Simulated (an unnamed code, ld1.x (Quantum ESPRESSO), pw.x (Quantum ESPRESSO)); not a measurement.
## From atom to crystal: RRKJ potential for osmium

- Element: osmium (Os)
- Generator: ld1.x (Quantum ESPRESSO) 7.5
- Type: norm-conserving RRKJ (Kleinman–Bylander form)
- Functional: PBE
- Relativity: scalar-relativistic
- Frozen core: [Xe] 4f14
- Valence charge: 8
- Reference configuration: 5d6 6s2 6p0
- Partial waves: 6p (bound, empty): rc 2.60 bohr; 5d (bound): rc 1.35 bohr; 6s (bound): rc 2.10 bohr
- Local potential: the s channel
- Core correction: Bessel-smoothed model core inside 0.70 bohr
- rho0: 0.02

Atomic tests: cutoffs needed: 90 Ry and 110 Ry (the cutoffs (Ry, on a coarse ladder) from which the occupation-weighted sum of valence levels, in a spherical-Bessel basis at the reference potential, stays within 10 and 1 mRy of its value at 400 Ry); ghost test: no extra level below or beside the all-electron valence levels (p, d, s, f tested) (spherical-Bessel basis up to 400 Ry, 20 bohr box); largest excitation error: -172 meV (all-electron minus pseudo) for 5d5 6s0 6p0, out of 7 test configurations.

Crystal test: bcc Os in pw.x 7.5, no spin, 15³ k-points, Fermi–Dirac smearing 0.01 Ry, cutoffs 135/540 Ry. The reference is all-electron LAPW (unnamed code) with the same functional, mesh and smearing; V0 and B0 come from Birch–Murnaghan fits to the pressures at five volumes. Errors are pseudo minus all-electron; Δ is the rms difference of the E(V) curves that follow from these fits, minima aligned, over ±6 % about the mean V0. Mesh and smearing are coarse, so the numbers serve the comparison and aren't converged zero-temperature values; the lattice is a test structure that the element need not adopt.

```tsv
V (Å³/atom)	P all-electron (GPa)	P pseudo (GPa)
14.054	20.14	35.52
14.424	9.33	23.18
14.794	-0.02	12.47
15.164	-8.10	3.18
15.534	-15.08	-4.86
```

All-electron: a0 = 3.093 Å (V0 = 14.79 Å³/atom), B0 = 347.4 GPa.

Pseudopotential: mean pressure error (GPa): +12.64; a0 (Å): 3.128; a0 error (%): +1.14; B0 error (%): -2.6; Δ (meV/atom): 38.5. This is a poor potential for the solid.

**Question.** At the middle volume, how do free energy and pressure move when the wave cutoff is lowered (ecutrho kept at four times it)?

**Answer.**

```json
{"cutoff (Ry)": "61", "shift of F (meV/atom)": "+643.2", "shift of P (GPa)": "-7.96"}
{"cutoff (Ry)": "81", "shift of F (meV/atom)": "+55.6", "shift of P (GPa)": "-6.27"}
{"cutoff (Ry)": "108", "shift of F (meV/atom)": "+6.2", "shift of P (GPa)": "-0.54"}
```

Input at the middle volume:

```
&control
  calculation='scf', prefix='x', pseudo_dir='./', outdir='./tmp', tstress=.true., disk_io='low'
/
&system
  ibrav=0, nat=1, ntyp=1, ecutwfc=135, ecutrho=540, nbnd=11,
  occupations='smearing', smearing='fd', degauss=0.01
/
&electrons
  conv_thr=1e-09, mixing_beta=0.4, electron_maxstep=70
/
ATOMIC_SPECIES
Os 1.0 Os.UPF
CELL_PARAMETERS angstrom
  -1.54647133 1.54647133 1.54647133
  1.54647133 -1.54647133 1.54647133
  1.54647133 1.54647133 -1.54647133
ATOMIC_POSITIONS crystal
Os 0.0000 0.0000 0.0000
K_POINTS automatic
15 15 15 0 0 0
```

```bash
pw.x < Os.scf.in > Os.scf.out
```

Lines of the output:

```
Message from routine setup:
     using ibrav=0 with symmetry is DISCOURAGED, use correct ibrav instead
     lattice parameter (alat)  =       5.0618  a.u.
     unit-cell volume          =      99.8349 (a.u.)^3
     number of electrons       =         8.00
     number of Kohn-Sham states=           11
     kinetic-energy cutoff     =     135.0000  Ry
     charge density cutoff     =     540.0000  Ry
     scf convergence threshold =      1.0E-09
     Exchange-correlation= PBE
     number of k points=   120  Fermi-Dirac smearing, width (Ry)=  0.0100
     iteration #  1     ecut=   135.00 Ry     beta= 0.40
     total energy              =    -206.19461551 Ry
     estimated scf accuracy    <       0.02103720 Ry
     iteration #  2     ecut=   135.00 Ry     beta= 0.40
     total energy              =    -206.19525731 Ry
     estimated scf accuracy    <       0.00246861 Ry
     iteration #  3     ecut=   135.00 Ry     beta= 0.40
     total energy              =    -206.19564576 Ry
     estimated scf accuracy    <       0.00008587 Ry
     iteration #  4     ecut=   135.00 Ry     beta= 0.40
     total energy              =    -206.19564921 Ry
     estimated scf accuracy    <       0.00000246 Ry
     iteration #  5     ecut=   135.00 Ry     beta= 0.40
     total energy              =    -206.19564958 Ry
     estimated scf accuracy    <       0.00000006 Ry
     iteration #  6     ecut=   135.00 Ry     beta= 0.40
     total energy              =    -206.19564959 Ry
     estimated scf accuracy    <          2.3E-09 Ry
     iteration #  7     ecut=   135.00 Ry     beta= 0.40
     the Fermi energy is    18.3591 ev
!    total energy              =    -206.19564959 Ry
     estimated scf accuracy    <          2.9E-11 Ry
     smearing contrib. (-TS)   =      -0.00643793 Ry
     The total energy is F=E-TS. E is the sum of the following terms:
     one-electron contribution =      17.00171071 Ry
     hartree contribution      =       1.06612209 Ry
     xc contribution           =    -184.40788604 Ry
     ewald contribution        =     -39.84915841 Ry
     convergence has been achieved in   7 iterations
          total   stress  (Ry/bohr**3)                   (kbar)     P=      124.67
```

The run at the middle volume (120 k-points, 7 iterations) took about 36 s on one core of a shared host (Neoverse-V2, 192 threads, 1485 GiB, load 111).
